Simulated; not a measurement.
A series in volume per atom on RhO2

Equation of state of a cubic crystal from periodic Kohn-Sham density functional theory without spin; pressure corrected for the finite basis. The results are calculated, by a development build.

Cell of the first row (space group Fm-3m, No. 225):
```
RhO2
1.0
      0.0000     2.3877     2.3877
      2.3877     0.0000     2.3877
      2.3877     2.3877     0.0000
Rh O
1 2
Direct
  0.00000 0.00000 0.00000
  0.25000 0.25000 0.25000
  0.75000 0.75000 0.75000
```

Settings of every row: formula RhO2; structure type fluorite; functional r2SCAN; spin treatment none; k mesh 12x12x12; occupation method fermi-dirac; occupation width 0.1 eV; wave cutoff 700 eV; datasets hard PAW; density cutoff ratio 4; xc grid level 2.

Limits: a cubic model structure, not a phase known at ambient conditions; no spin polarisation, a magnetic state may lie lower; pseudopotentials made with PBE, not this functional; the SCF threshold is loose for a stress in some rows.

| row | volume per atom (Å³) | energy above lowest point (meV/atom) | pressure (GPa) |
| --- | --- | --- | --- |
| 1 | 9.075 | 28.36 | 18.346 |
| 2 | 9.371 | 4.9 | 7.383 |
| 3 | 9.667 | 0 | -1.81 |
| 4 | 9.963 | ? | ? |
| 5 | 10.259 | 34.36 | -15.957 |

Question: what energy above lowest point and pressure should row 4 give?

Worked fit of energy above lowest point. Take u = (V_r/V)^(2/3) − 1 with V_r = 9.519 Å³ an atom, which is twice the finite (Eulerian) strain; such expansions in the strain, on which the Birch-Murnaghan equation of state is built, carry the rest volume and the bulk modulus. The shown rows have u = 0.03236, 0.0105, -0.01023, -0.04869. Least squares give energy above lowest point = 0.357 + 240.22 × u + 19283.1 × u² meV/atom; a straight line predicts inner rows, each left out in turn, worse (root mean square 20 against 0.21 meV/atom). The rows lie off it by 0.04, -0.11, 0.08, -0.02 (root mean square 0.072 meV/atom). Its lowest point lies at u = -0.0062, or V = 9.609 Å³ an atom, and the curvature there gives the bulk modulus at fixed shape and fractions, B = (4/9)(1 + u)² E″(u)/V = 282 GPa. The withheld row has u = -0.02994, so the fit gives 0.357 + 240.22 × (-0.02994) + 19283.1 × (-0.02994)² = 10.45 meV/atom.

The calculation gave 10.66 meV/atom. The fit lies 0.21 meV/atom (2 % of the value, 0.61 % of the column's range) below it; its largest miss of a shown row is 0.11 meV/atom.

Worked fit of pressure. Take u = (V_r/V)^(2/3) − 1 with V_r = 9.519 Å³ an atom, which is twice the finite (Eulerian) strain; such expansions in the strain, on which the Birch-Murnaghan equation of state is built, carry the rest volume and the bulk modulus. The shown rows have u = 0.03236, 0.0105, -0.01023, -0.04869. Least squares give pressure = 2.5877 + 444.485 × u + 1307.46 × u² GPa; a straight line predicts inner rows, each left out in turn, worse (root mean square 1.3 against 0.032 GPa). The rows lie off it by 0.006, -0.016, 0.013, -0.002 (root mean square 0.011 GPa). The pressure vanishes at u = -0.0059, or V = 9.604 Å³ an atom, and there the bulk modulus at fixed shape and fractions is B = −V dP/dV = (2/3)(1 + u) dP/du = 284 GPa. The withheld row has u = -0.02994, so the fit gives 2.5877 + 444.485 × (-0.02994) + 1307.46 × (-0.02994)² = -9.548 GPa.

The calculation gave -9.512 GPa. The fit lies 0.036 GPa (0.1 % of the column's range) below it; its largest miss of a shown row is 0.016 GPa.
